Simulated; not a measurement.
**How far is this In4Sb3As from the hull?**

Theory: DFT PBE, scalar-relativistic, plane waves, PAW. Settings: cutoff 420 eV, Γ-centred meshes spaced at most about 0.3 Å⁻¹, and about 0.25 Å⁻¹ or finer for metals (2π included), Gaussian smearing. No spin polarisation.

Energies over the elements count from the elements' standard structures at the same level, with no fitted energy shifts.

All energies are static (0 K, no zero-point motion). Spin–orbit coupling, which can matter for Sb, is left out. The reference form of As is held partly by dispersion forces, which this level lacks.

The competitors are the elements and 9 reference phases of this chemical system (from databases or known types, among them In2Sb, In2SbAs, In3As, In3Sb, In5Sb3, InAs, InSb, InSb3), relaxed at the same level; other known phases may be missing.

The candidate was reached from: As/Sb ordered on a cell of InSb.

```cif
data_structure
_symmetry_space_group_name_H-M 'Cmm2'
_symmetry_Int_Tables_number 35
_cell_length_a 6.0486
_cell_length_b 12.2973
_cell_length_c 6.2276
_cell_angle_alpha 90.000
_cell_angle_beta 90.000
_cell_angle_gamma 90.000
_cell_volume 463.23
loop_
_atom_site_label
_atom_site_type_symbol
_atom_site_symmetry_multiplicity
_atom_site_Wyckoff_symbol
_atom_site_fract_x
_atom_site_fract_y
_atom_site_fract_z
_atom_site_occupancy
In1 In 4 e 0.50000 0.74909 0.05609 1
In2 In 4 e 0.50000 0.73971 0.55715 1
Sb1 Sb 2 b 0.50000 0.00000 0.58095 1
Sb2 Sb 2 b 0.50000 0.00000 0.04159 1
Sb3 Sb 2 a 0.00000 0.00000 0.11059 1
As1 As 2 a 0.00000 0.00000 0.54039 1
```

The lowest competing mixture at this composition:

| phase | space group | source | share of atoms | ΔE_f (eV/atom) |
| --- | --- | --- | --- | --- |
| InAs | F-43m (No. 216) | COD | 0.2500 | -0.244 |
| InSb | F-43m (No. 216) | COD | 0.7500 | -0.128 |

Q: What are the hull's energy here, the candidate's formation energy and its margin?

A: The hull lies at -0.157 eV/atom, the weighted sum of the last column. The candidate has 0.051 eV/atom, which is 0.21 eV/atom above it. The candidate matches no cell in the subsets of the Crystallography Open Database and the Materials Project at hand. A phase this far over the hull is unlikely to be made. It holds Sb–Sb chains (shortest 2.87 Å).
